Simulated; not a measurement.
BaF2 (2H monolayer), relaxed with r2SCAN. The sheet's in-plane cell has a = 3.943 Å, b = 3.943 Å (γ = 120.0°), and its outermost atoms lie 2.55 Å apart along the normal. Around Ba lie 6 F at 2.61 Å; around F lie 1 F at 2.55 Å and 3 Ba at 2.61 Å.

```
CELL_PARAMETERS angstrom
3.94295 0.00000 0.00000
-1.97148 3.41470 0.00000
0.00000 0.00000 30.27983
ATOMIC_POSITIONS crystal
Ba 0.33333 0.66667 0.29723
F 0.66667 0.33333 0.33928
F 0.66667 0.33333 0.25518
```
Periodic in the plane only; c spans the vacuum.

5 runs of the program on this cell differ in the functional (and in the settings that go with it). Levels are in eV from each run's valence top; v1 is the last filled band, c1 the first empty one.

Run A, mean stress -1.9 N/m (compression positive):

| point | v4 | v3 | v2 | v1 | c1 | c2 |
| --- | --- | --- | --- | --- | --- | --- |
| Γ | -1.16 | -1.01 | -1.01 | -0.04 | 5.50 | 7.19 |
| M | -0.81 | -0.72 | -0.56 | -0.01 | 6.21 | 7.66 |
| K | -1.10 | -0.42 | -0.40 | -0.02 | 6.35 | 8.14 |

Run B, mean stress -0.2 N/m (compression positive):

| point | v4 | v3 | v2 | v1 | c1 | c2 |
| --- | --- | --- | --- | --- | --- | --- |
| Γ | -1.09 | -0.98 | -0.98 | -0.04 | 8.86 | 10.31 |
| M | -0.75 | -0.62 | -0.48 | -0.02 | 9.50 | 11.05 |
| K | -1.11 | -0.32 | -0.32 | -0.03 | 9.66 | 11.55 |

Run C, mean stress +0.5 N/m (compression positive):

| point | v4 | v3 | v2 | v1 | c1 | c2 |
| --- | --- | --- | --- | --- | --- | --- |
| Γ | -1.13 | -0.98 | -0.98 | -0.04 | 5.76 | 7.15 |
| M | -0.79 | -0.70 | -0.56 | -0.01 | 6.41 | 7.77 |
| K | -1.08 | -0.42 | -0.40 | -0.02 | 6.58 | 8.18 |

Run D, mean stress 0.0 N/m (compression positive):

| point | v4 | v3 | v2 | v1 | c1 | c2 |
| --- | --- | --- | --- | --- | --- | --- |
| Γ | -1.10 | -0.98 | -0.98 | -0.04 | 8.45 | 9.80 |
| M | -0.76 | -0.64 | -0.49 | -0.02 | 9.14 | 10.58 |
| K | -1.11 | -0.33 | -0.33 | -0.03 | 9.31 | 11.02 |

Run E, mean stress +0.1 N/m (compression positive):

| point | v4 | v3 | v2 | v1 | c1 | c2 |
| --- | --- | --- | --- | --- | --- | --- |
| Γ | -1.10 | -0.98 | -0.98 | -0.04 | 7.68 | 9.06 |
| M | -0.76 | -0.64 | -0.49 | -0.02 | 8.35 | 9.79 |
| K | -1.11 | -0.34 | -0.33 | -0.03 | 8.52 | 10.23 |

Q: Match the runs to LDA, PBE, HSE06, PBE0, r2SCAN0.

A: A is LDA, B is r2SCAN0, C is PBE, D is PBE0, E is HSE06. In order of the gap: LDA 5.50, PBE 5.76, HSE06 7.68, PBE0 8.45, r2SCAN0 8.86 eV.

Spin-unpolarised throughout. Whether this structure exists isn't addressed.

Spin-orbit coupling is left out.

The stress of a hybrid is loosely converged in these runs.

The meshes of the hybrids are coarse, so their gaps aren't converged to the digits shown.

Wall time of the runs with 3 atoms in the input: LDA single point, 6 s on 2 threads; PBE band structure, 8.4 s on 2 threads; r2SCAN relaxation, 19 s on one NVIDIA H100 GPU, with 2 threads; PBE0 single point, 28 s on one NVIDIA H100 GPU, with 2 threads; PBE relaxation, 28 s on one NVIDIA H100 GPU, with 2 threads; HSE06 single point, 38 s on one NVIDIA H100 GPU, with 2 threads; r2SCAN0 single point, 39 s on one NVIDIA H100 GPU, with 2 threads. They ran on 2 threads of AMD EPYC 7R13 (Zen 3), plus one NVIDIA H100 GPU for 5 of the runs. The times give a sense of scale, and aren't a controlled comparison. The hosts were shared with other jobs. The program was a development build.
